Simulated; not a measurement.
# ScAs: the change of pressure and formation energy with volume per atom

All results are calculated. Plane-wave density functional theory, PAW datasets, Gaussian smearing 0.05 eV: one cell in which all forces lie under 0.002 eV/angstrom; stress (xx yy zz yz xz xy) and pressure positive in compression; site moments are of spin alone; formation energy from the elements run alike, uncorrected.

Cell of the first row (space group Fm-3m, No. 225):
```
cell vectors (Å)
   0.0000     2.6906     2.6906
   2.6906     0.0000     2.6906
   2.6906     2.6906     0.0000
atoms (fractions of the cell vectors)
Sc  0.50000  0.50000  0.50000
As  0.00000  0.00000  0.00000
```

Settings of every row: paw set soft_2; functional PBE; spin treatment none; moment partition spheres; spin axis none; wave cutoff 420 eV; k mesh 10x10x10; SCF start atoms; lower state search light; symmetry use detected.

Atom first moment, atom hubbard u: 0 on all atoms.

```csv
row,volume per atom (Å³),pressure (GPa),formation energy (eV per atom)
1,19.478,5.36,-1.3623
2,19.788,3.75,-1.371
3,20.2,?,?
4,20.612,0.00,-1.3804
5,20.72,-0.44,-1.3803
6,20.856,-0.98,-1.3797
7,21.024,-1.62,-1.3783
8,22.055,-5.04,-1.3565
9,22.673,-6.71,-1.3338
```

Question: what pressure and formation energy should row 3 give?

Worked fit of pressure. Take u = (V_r/V)^(2/3) − 1 with V_r = 20.788 Å³ an atom, which is twice the finite (Eulerian) strain; such expansions in the strain, on which the Birch-Murnaghan equation of state is built, carry the rest volume and the bulk modulus. The shown rows have u = 0.04435, 0.03341, 0.00568, 0.00219, -0.00217, -0.0075, -0.03867, -0.05622. Least squares give pressure = −0.712 + 123.56 × u + 300.3 × u² GPa; a straight line predicts inner rows, each left out in turn, worse (root mean square 0.28 against 0.0016 GPa). All shown rows lie on it to the printed digit. The pressure vanishes at u = 0.0057, or V = 20.61 Å³ an atom, and there the bulk modulus at fixed shape and fractions is B = −V dP/dV = (2/3)(1 + u) dP/du = 85.1 GPa. The withheld row has u = 0.01931, so the fit gives −0.712 + 123.56 × (0.01931) + 300.3 × (0.01931)² = 1.79 GPa.

The calculation gave 1.78 GPa. The fit lies 0.01 GPa (0.083 % of the column's range) above it, one unit of the last digit.

Worked fit of formation energy. Take u = (V_r/V)^(2/3) − 1 with V_r = 20.788 Å³ an atom, which is twice the finite (Eulerian) strain; such expansions in the strain, on which the Birch-Murnaghan equation of state is built, carry the rest volume and the bulk modulus. The shown rows have u = 0.04435, 0.03341, 0.00568, 0.00219, -0.00217, -0.0075, -0.03867, -0.05622. Least squares give formation energy = −1.38003 − 0.1384 × u + 12.162 × u² eV per atom; a straight line predicts inner rows, each left out in turn, worse (root mean square 0.011 against 5.3e-05 eV per atom). The rows lie off it by -0.0001, 0.0001, 0.0000, 0.0000, 0.0000, 0.0000, 0.0000, 0.0000. The withheld row has u = 0.01931, so the fit gives −1.38003 − 0.1384 × (0.01931) + 12.162 × (0.01931)² = -1.3782 eV per atom.

The calculation gave -1.3781 eV per atom. The fit lies 0.0001 eV per atom (0.21 % of the column's range) below it, one unit of the last digit.

Timing: 9 timed runs behind this (PBE single point; inputs of 2 atoms) needed 1 to 1.6 s of wall time each (median 1.1 s), on 2 threads of Arm Neoverse V1. Launch command: `dft run input.yaml --threads 2 --pin off --max-ram 2662MiB --backend cpu --events-out ev --progress --plain --runs-dir out`. The hosts were shared with other jobs. The program was a development build.
